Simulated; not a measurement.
Input

```yaml
crystal:
  lattice:
    - [14.0, 0.0, 0.0]
    - [0.0, 14.4, 0.0]
    - [0.0, 0.0, 14.8]
  atoms:
    - { symbol: Zr, position: [0.5, 0.5, 0.5], spin: 0.01 }
  symmetry: { detect: false, time_reversal: true }
hamiltonian:
  xc: r2scan
  pseudopotentials:
    kind: paw
    paw:
      Zr: "pseudopotentials/Zr.paw"
basis:
  ecutwfc: 500
  fft_grid_basis: typed
kpoints:
  mp_grid: { grid: [1, 1, 1], shift: [0, 0, 0] }
magnetization:
  spin_polarized: true
scf:
  occupations: { method: fermi_dirac, width: 0.01 }
output:
  write_density: true
  write_potential: true
  elf: true
  volumetric_format: npy
```

and its output:

```
Engine: dft, aarch64-unknown-linux-gnu
Pseudopotentials: kind: paw
Pseudopotential: Zr, paw, valence charge 12, recommended cutoff 500 eV (meta_gga) 
Functional definition: r2SCAN
  parameter k0 = 0.174
  parameter k1 = 0.065
  parameter a1 = 4.9479
  exchange = r2scan_x(k0 = k0, k1 = k1, a1 = a1)
  correlation = r2scan_c
Crystal: 1 atoms, lattice volume = 2983.680 Å³
Basis set: ecut = 500 eV, 75747 PW (Γ), exchange–correlation on 432×432×432 points (64 copies of the dense FFT grid, shifted against one another)
Bands: 11, of which v1, the nominal top of the filled ones, is band 6 counted from 1 (5 counted from 0)
Symmetry: 1 space group operations
k-points: 1
Non-local potential: Zr, projectors of the file, l = 0: 3, l = 1: 2, l = 2: 2, l = 3: 2
PAW form: soft (Blöchl's): semilocal exchange-correlation on the pseudo side does not see the compensation charge
PAW frozen core: Zr, regenerated for the run's functional (the file was generated under x = pbe(κ = 0.804, μ = 0.2195149727645171), c = pbe(β = 0.06672455060314922))
PAW one-centre angular grid: Zr, 590 points (default); XC on 160 Gauss nodes
Initial density: superposition of atomic densities (neutral atoms: chi_scale 0, normalization atom)
Starting moments: Σ|m| = 0.01 μB on 1 of 1 site
Initial wavefunctions: pseudopotential atomic-orbital guess
Functional: x = r2scan, c = r2scan; τ floored in thin density (d = 2e-4 eV/Å³)
iter 1 solved again at ethr=8.48e-5 eV; its pass at ethr=3.10e-3 eV (dr2=1.02e-2 eV) is discarded
SCF iter   1: F=—  HF=-4187.164182 eV  |F-HF|=—  |Δ(HF+E_count)|=         —  Δρ=3.13e-4 (↑3.00e-4 ↓3.13e-4)  dr2=8.45e-3  dr2_τ=7.10e-4  dr2_m=1.71e-5  M=0.021 μB ∫|m|=0.021 μB  β_m=0.30  ethr=8.48e-5  ⟨swp⟩=2.0  Hψ=190  notcnv=0
Mixer restart at iter 1: flushing history
spin=Collinear: Resta preconditioning applied to the charge; magnetization (m = ρ↑ − ρ↓) channel mixes plain (no charge-response kernel on spin).
SCF iter   2: F=—  HF=-4189.356785 eV  |F-HF|=—  |Δ(HF+E_count)|=         —  Δρ=6.81e-3 (↑6.81e-3 ↓4.49e-3)  dr2=2.92e-1  dr2_τ=7.33e-2  dr2_m=7.22e-1  M=2.000 μB ∫|m|=2.001 μB  β_m=1.00  ethr=7.04e-5  ⟨swp⟩=3.0  Hψ=39  notcnv=0
SCF iter   3: F=—  HF=-4188.888547 eV  |F-HF|=—  |Δ(HF+E_count)|=   4.68e-1  Δρ=8.51e-4 (↑8.51e-4 ↓4.30e-4)  dr2=1.80e-2  dr2_τ=9.37e-4  dr2_m=8.85e-3  M=2.000 μB ∫|m|=2.049 μB  β_m=1.00  ethr=4.17e-4  ⟨swp⟩=4.0  Hψ=60  notcnv=0
SCF iter   4: F=—  HF=-4188.927775 eV  |F-HF|=—  |Δ(HF+E_count)|=   3.92e-2  Δρ=2.99e-4 (↑2.99e-4 ↓2.23e-4)  dr2=6.92e-3  dr2_τ=5.90e-5  dr2_m=3.29e-4  M=2.000 μB ∫|m|=2.076 μB  β_m=1.00  ethr=1.50e-4  ⟨swp⟩=3.0  Hψ=59  notcnv=0  κ⁻¹=1.0e0(r=1)
...
SCF iter  31: F=-4189.170868 eV  HF=-4189.170508 eV  |F-HF|=3.60e-4  |Δ(HF+E_count)|=   2.59e-3  Δρ=5.20e-5 (↑5.20e-5 ↓4.73e-5)  dr2=1.22e-4  dr2_τ=4.95e-6  dr2_m=2.22e-5  M=2.000 μB ∫|m|=2.797 μB  β_m=1.00  ethr=8.33e-8  ⟨swp⟩=4.0  Hψ=73  notcnv=0  defer=2  κ⁻¹=5.9e-3(r=4)
SCF iter  32: F=-4189.170981 eV  HF=-4189.170848 eV  |F-HF|=1.33e-4  |Δ(HF+E_count)|=   3.39e-4  Δρ=2.57e-5 (↑2.57e-5 ↓2.48e-5)  dr2=3.80e-5  dr2_τ=6.34e-7  dr2_m=1.62e-6  M=2.000 μB ∫|m|=2.802 μB  ethr=8.33e-8  ⟨swp⟩=11.0  Hψ=192  notcnv=0
Mixer restart at iter 32: flushing history
iteration 32: the SCF's residuals had fallen too slowly under its mixing. It goes on by minimising its free energy, and can end on another state than longer mixing would; under `scf.algorithm: density_mixing` no SCF does so, but by `scf.convergence.dm_fallback`
SCF iter  33: F=—  HF=-4189.171027 eV  |F-HF|=—  |Δ(HF+E_count)|=   1.79e-4  Δρ=4.79e-6 (↑4.79e-6 ↓2.89e-6)  dr2=1.02e-6  dr2_τ=6.38e-8  dr2_m=8.15e-8  M=2.000 μB ∫|m|=2.803 μB  ethr=8.33e-8  ⟨swp⟩=7.0  Hψ=264  notcnv=0
SCF iter  34: F=—  HF=-4189.171042 eV  |F-HF|=—  |Δ(HF+E_count)|=   1.54e-5  Δρ=1.37e-6 (↑1.37e-6 ↓9.65e-7)  dr2=1.87e-7  dr2_τ=7.57e-9  dr2_m=1.09e-8  M=2.000 μB ∫|m|=2.803 μB  ethr=8.46e-9  ⟨swp⟩=6.0  Hψ=128  notcnv=0
SCF iter  35: F=-4189.171043 eV  HF=-4189.171043 eV  |F-HF|=9.19e-11  |Δ(HF+E_count)|=   2.02e-7  Δρ=5.07e-7 (↑5.07e-7 ↓2.69e-7)  dr2=1.46e-8  dr2_τ=6.71e-10  dr2_m=1.46e-9  M=2.000 μB ∫|m|=2.803 μB  ethr=8.33e-10  ⟨swp⟩=3.0  Hψ=113  notcnv=0
SCF iter  36: F=-4189.171043 eV  HF=-4189.171043 eV  |F-HF|=1.44e-10  |Δ(HF+E_count)|=  1.91e-11  Δρ=5.07e-7 (↑5.07e-7 ↓2.70e-7)  dr2=1.47e-8  dr2_τ=6.72e-10  dr2_m=1.47e-9  M=2.000 μB ∫|m|=2.803 μB  ethr=1.22e-10  ⟨swp⟩=1.5  Hψ=94  notcnv=0
SCF 1 converged in 36 iterations: F = -4189.171043 eV  dr2 = 1.47e-8
iteration 36: the least curvature of the free energy that was read at this close is 0.002 (0.109 in the run's own bands): near zero (its residual is 0.009), and the free energy falls along no way that was tried (none was if the reading's last walks met no value under 0.05); the search beside this close for states that part from it by one flipped spin was left: the run had been asked to end. To have that search made, resume the run if its error leaves work to a resume, else run the deck again in a fresh run directory
Step cancelled. What follows is not a result of the run: it is the report of the last solve that finished, which converged after 36 SCF iterations.
Stability not told: the lowest value that the SCF's own minimisation read on its close, 9.8e-2 (residual 2.9e-3), is positive but too near zero to vouch for directions that it does not look along: no lower mode is shown, and none is ruled out
Magnetization: 2.0000 μB (7.0000 up, 5.0000 down)
Absolute magnetization: 2.8139 μB (∫|ρ↑−ρ↓|, with the PAW one-centre terms)
Spin contamination: 0.6885 ħ² per cell (⟨S²⟩ above its minimum at these occupations)
Per-site moments (μB) at R_I (Å): [(2.0000288418008116, 5.775)]
Free energy (F): -4189.171043 eV
Harris-Foulkes:  -4189.171043 eV  (|F-HF|=1.44e-10)
Internal energy: -4189.171043 eV  (E = F + TS)
E sigma→0 (E₀):  -4189.171043 eV
Fermi energy:    -3.096753 eV
--- Per-component energies (eV) ---
  E_band       = -316.768384
  E_kinetic    = 327.387198
  E_local      = -2093.575464  (includes V_loc(G=0)·N_el)
  E_nonlocal   = 84.707098
  E_hartree    = 819.366682
  E_xc         = -150.433726
  E_vxc        = -204.817150  (∫ρ·V_xc dr)
  E_paw        = -2972.285424  (= ΣΔE_a)
  E_vpaw       = -82.767082  (= ΣTr[D̂ρ^β])
  E_aug_tail   = 0.000010  (compensation charges beyond the density's cutoff)
  E_vtau       = 13.568596  (kinetic-family band-sum trace: ∫τ·v_τ [+ j·A + Jᵃ·Aᵃ] dr)
  E_ewald      = -204.172675
  E_core_change = -0.164742  (= ΣΔE_core)
  E_smearing   = -0.000000  (= −TS)
  E_closure    = 0.000000  (closes the sum)
  Σ components = -4189.171043   (vs F -4189.171043, Δ=0.00e0)
--- Band table (eV) ---
  k-point 0 ↑: bands = ["-55.0111", "-32.5140", "-32.5140", "-32.3224", "-4.4179", "-3.8367", "-3.8365", "-2.3573", "-2.3573", "-2.0823", "-1.2200"]
  k-point 0 ↓: bands = ["-54.1969", "-31.8367", "-31.2093", "-31.2091", "-3.8639", "-1.7961", "-1.7536", "-1.7533", "-1.1453", "-0.7084", "-0.7077"]
End of that report.
Error: SIGTERM received: cancelled by the caller after 0 completed passes of a stage behind a converged SCF
```

The calculation hadn't finished when its time ran out.

Cost: the run behind this was stopped at its time limit after 26 min of wall time on 4 threads of Arm Neoverse V2, with a peak memory of 5.6 GiB. Launch command: `dft run input.yaml --threads 4 --pin off --max-ram 8192MiB --backend cpu --events-out ev --progress --plain --runs-dir out`. The host was shared with other jobs. The program was a development build.
